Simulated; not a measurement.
Input

```yaml
crystal:
  lattice:
    - [14.0, 0.0, 0.0]
    - [0.0, 14.4, 0.0]
    - [0.0, 0.0, 14.8]
  atoms:
    - { symbol: W, position: [0.5, 0.5, 0.5], spin: 4.0 }
  symmetry: { detect: false, time_reversal: true }
hamiltonian:
  xc: r2scan
  pseudopotentials:
    kind: paw
    paw:
      W: "pseudopotentials/W.paw"
basis:
  ecutwfc: 500
  fft_grid_basis: typed
kpoints:
  mp_grid: { grid: [1, 1, 1], shift: [0, 0, 0] }
magnetization:
  spin_polarized: true
scf:
  occupations: { method: fermi_dirac, width: 0.01 }
```

and its output:

```
Engine: dft, aarch64-unknown-linux-gnu
Pseudopotentials: kind: paw
Pseudopotential: W, paw, valence charge 14, recommended cutoff 500 eV (meta_gga) 
Functional definition: r2SCAN
  parameter k0 = 0.174
  parameter k1 = 0.065
  parameter a1 = 4.9479
  exchange = r2scan_x(k0 = k0, k1 = k1, a1 = a1)
  correlation = r2scan_c
Crystal: 1 atoms, lattice volume = 2983.680 Å³
Basis set: ecut = 500 eV, 75747 PW (Γ), exchange–correlation on 432×432×432 points (64 copies of the dense FFT grid, shifted against one another)
Bands: 13, of which v1, the nominal top of the filled ones, is band 7 counted from 1 (6 counted from 0)
Symmetry: 1 space group operations
k-points: 1
Non-local potential: W, projectors of the file, l = 0: 3, l = 1: 2, l = 2: 2, l = 3: 1
PAW form: soft (Blöchl's): semilocal exchange-correlation on the pseudo side does not see the compensation charge
PAW frozen core: W, regenerated for the run's functional (the file was generated under x = pbe(κ = 0.804, μ = 0.2195149727645171), c = pbe(β = 0.06672455060314922))
PAW one-centre angular grid: W, 590 points (default); XC on 160 Gauss nodes
Initial density: superposition of atomic densities (neutral atoms: chi_scale 0, normalization atom)
Starting moments: Σ|m| = 4 μB on 1 of 1 site
Initial wavefunctions: pseudopotential atomic-orbital guess
Functional: x = r2scan, c = r2scan; τ floored in thin density (d = 2e-4 eV/Å³)
iter 1 solved again at ethr=2.77e-3 eV; its pass at ethr=3.10e-3 eV (dr2=3.87e-1 eV) is discarded
SCF iter   1: F=—  HF=-10387.937663 eV  |F-HF|=—  |Δ(HF+E_count)|=         —  Δρ=3.41e-3 (↑3.41e-3 ↓1.83e-3)  dr2=4.58e-1  dr2_τ=1.90e-2  dr2_m=1.49e-1  M=5.270 μB ∫|m|=5.272 μB  β_m=0.94  ethr=2.77e-3  ⟨swp⟩=2.0  Hψ=210  notcnv=0
Mixer restart at iter 1: flushing history
spin=Collinear: Resta preconditioning applied to the charge; magnetization (m = ρ↑ − ρ↓) channel mixes plain (no charge-response kernel on spin).
SCF iter   2: F=—  HF=-10387.906032 eV  |F-HF|=—  |Δ(HF+E_count)|=   3.16e-2  Δρ=3.05e-3 (↑3.05e-3 ↓1.27e-3)  dr2=8.04e-1  dr2_τ=9.81e-3  dr2_m=5.61e-2  M=5.949 μB ∫|m|=5.951 μB  β_m=0.52  ethr=2.77e-3  ⟨swp⟩=3.5  Hψ=53  notcnv=0  κ⁻¹=1.0e0(r=1)
SCF iter   3: F=—  HF=-10387.724994 eV  |F-HF|=—  |Δ(HF+E_count)|=   1.81e-1  Δρ=2.65e-3 (↑2.65e-3 ↓1.08e-3)  dr2=2.74e-1  dr2_τ=6.21e-3  dr2_m=7.79e-2  M=4.507 μB ∫|m|=4.511 μB  β_m=1.00  ethr=2.77e-3  ⟨swp⟩=3.5  Hψ=61  notcnv=0  κ⁻¹=1.0e0(r=1)
SCF iter   4: F=—  HF=-10387.923518 eV  |F-HF|=—  |Δ(HF+E_count)|=         —  Δρ=4.49e-3 (↑4.49e-3 ↓2.53e-3)  dr2=2.51e-1  dr2_τ=1.76e-2  dr2_m=2.48e-1  M=4.458 μB ∫|m|=4.520 μB  β_m=1.00  ethr=1.96e-3  ⟨swp⟩=3.5  Hψ=70  notcnv=0  defer=3  κ⁻¹=1.3e-1(r=2)
...
SCF iter  18: F=—  HF=-10389.332515 eV  |F-HF|=—  |Δ(HF+E_count)|=   1.62e-3  Δρ=1.76e-5 (↑1.45e-5 ↓1.76e-5)  dr2=1.68e-5  dr2_τ=1.24e-6  dr2_m=1.39e-6  M=6.000 μB ∫|m|=6.002 μB  β_m=1.00  ethr=5.39e-7  ⟨swp⟩=5.0  Hψ=101  notcnv=0  defer=2  κ⁻¹=1.9e-5(r=8)
SCF iter  19: F=—  HF=-10389.332158 eV  |F-HF|=—  |Δ(HF+E_count)|=   3.57e-4  Δρ=6.99e-6 (↑6.99e-6 ↓6.03e-6)  dr2=3.52e-6  dr2_τ=1.85e-7  dr2_m=2.27e-7  M=6.000 μB ∫|m|=6.002 μB  β_m=1.00  ethr=1.20e-7  ⟨swp⟩=3.5  Hψ=57  notcnv=0  defer=2  κ⁻¹=2.8e-5(r=8)
SCF iter  20: F=—  HF=-10389.332208 eV  |F-HF|=—  |Δ(HF+E_count)|=   5.05e-5  Δρ=1.99e-6 (↑1.99e-6 ↓1.91e-6)  dr2=1.89e-7  dr2_τ=1.96e-8  dr2_m=2.99e-9  M=6.000 μB ∫|m|=6.002 μB  β_m=1.00  ethr=2.52e-8  ⟨swp⟩=3.0  Hψ=63  notcnv=0  defer=2  κ⁻¹=5.8e-6(r=8)
SCF iter  21: F=—  HF=-10389.332219 eV  |F-HF|=—  |Δ(HF+E_count)|=   1.11e-5  Δρ=1.15e-6 (↑1.15e-6 ↓1.11e-6)  dr2=6.24e-8  dr2_τ=4.65e-9  dr2_m=2.16e-10  M=6.000 μB ∫|m|=6.002 μB  β_m=1.00  ethr=1.35e-9  ⟨swp⟩=2.5  Hψ=50  notcnv=0  defer=2  κ⁻¹=1.0e-5(r=8)
iter 22 met the thresholds in force, and the SCF goes on: an eigenvalue changes by 38.27 meV, over its tolerance of 1.06 meV (output.eigenvalues, Limitations)
SCF iter  22: F=-10389.332228 eV  HF=-10389.332226 eV  |F-HF|=2.40e-6  |Δ(HF+E_count)|=   6.58e-6  Δρ=3.78e-7 (↑3.75e-7 ↓3.78e-7)  dr2=8.53e-9  dr2_τ=4.92e-10  dr2_m=1.25e-10  M=6.000 μB ∫|m|=6.002 μB  β_m=1.00  ethr=4.45e-10  ⟨swp⟩=1.0  Hψ=84  notcnv=0  κ⁻¹=2.1e-6(r=8)
iter 23 met the thresholds in force, and the SCF goes on: an eigenvalue changes by 20.26 meV, over its tolerance of 1.04 meV (output.eigenvalues, Limitations)
SCF iter  23: F=-10389.332228 eV  HF=-10389.332228 eV  |F-HF|=4.88e-7  |Δ(HF+E_count)|=   1.94e-6  Δρ=1.19e-7 (↑1.08e-7 ↓1.19e-7)  dr2=9.98e-10  dr2_τ=2.38e-11  dr2_m=1.33e-11  M=6.000 μB ∫|m|=6.002 μB  β_m=1.00  ethr=6.09e-11  ⟨swp⟩=1.0  Hψ=85  notcnv=0
Mixer restart at iter 23: flushing history
SCF iter  24: F=-10389.332228 eV  HF=-10389.332228 eV  |F-HF|=2.62e-10  |Δ(HF+E_count)|=   4.92e-7  Δρ=6.80e-8 (↑6.80e-8 ↓2.23e-8)  dr2=4.28e-10  dr2_τ=9.49e-12  dr2_m=2.78e-11  M=6.000 μB ∫|m|=6.002 μB  ethr=7.13e-12  ⟨swp⟩=1.0  Hψ=89  notcnv=0
SCF 1 converged in 24 iterations: F = -10389.332228 eV  dr2 = 4.28e-10
at 1 of the mixer's solves, the last at iteration 3, it left a direction of its history that read negative out of its fit and stepped the other way along it
this state was not tested for a lower state beside it, because the mixer in use, unlike msr1, does not test its closes by its own steps (another_mixer; see scf.mixing.algorithm and scf.lower_state_search)
SCF converged after 24 iterations
an eigenvalue changed by more than its tolerance at an iteration that met the thresholds in force, so the SCF went on 2 times, its first undamped step at iteration 23: the last check found none over its tolerance
Magnetization: 6.0000 μB (10.0000 up, 4.0000 down)
Absolute magnetization: 6.0020 μB (∫|ρ↑−ρ↓|, with the PAW one-centre terms)
Spin contamination: 0.0031 ħ² per cell (⟨S²⟩ above its minimum at these occupations)
Per-site moments (μB) at R_I (Å): [(5.999961205219984, 5.775)]
Free energy (F): -10389.332228 eV
Harris-Foulkes:  -10389.332228 eV  (|F-HF|=2.62e-10)
Internal energy: -10389.332228 eV  (E = F + TS)
E sigma→0 (E₀):  -10389.332228 eV
Fermi energy:    -2.765648 eV
--- Per-component energies (eV) ---
  E_band       = -430.976149
  E_kinetic    = 452.570392
  E_local      = -2949.752017  (includes V_loc(G=0)·N_el)
  E_nonlocal   = 9.661674
  E_hartree    = 1217.946763
  E_xc         = -245.076817
  E_vxc        = -259.575409  (∫ρ·V_xc dr)
  E_paw        = -8596.192527  (= ΣΔE_a)
  E_vpaw       = -136.847531  (= ΣTr[D̂ρ^β])
  E_aug_tail   = -0.000051  (compensation charges beyond the density's cutoff)
  E_vtau       = 17.072705  (kinetic-family band-sum trace: ∫τ·v_τ [+ j·A + Jᵃ·Aᵃ] dr)
  E_ewald      = -277.901696
  E_core_change = -0.587949  (= ΣΔE_core)
  E_smearing   = -0.000000  (= −TS)
  E_closure    = -0.000000  (closes the sum)
  Σ components = -10389.332228   (vs F -10389.332228, Δ=0.00e0)
--- Band table (eV) ---
  k-point 0 ↑: bands = ["-78.7291", "-42.8716", "-42.8716", "-42.8716", "-5.9913", "-4.1732", "-4.1732", "-4.1732", "-4.1732", "-4.1732", "-1.0860", "-1.0853", "-1.0844"]
  k-point 0 ↓: bands = ["-76.7805", "-39.9982", "-39.9982", "-39.9982", "-1.3742", "0.2410", "0.4119", "0.4121", "0.4215", "0.4218", "0.4220", "0.6919", "0.7204"]
```

Run time: the run behind this took 8.3 min of wall time on 2 threads (processor not recorded). The program was a development build.
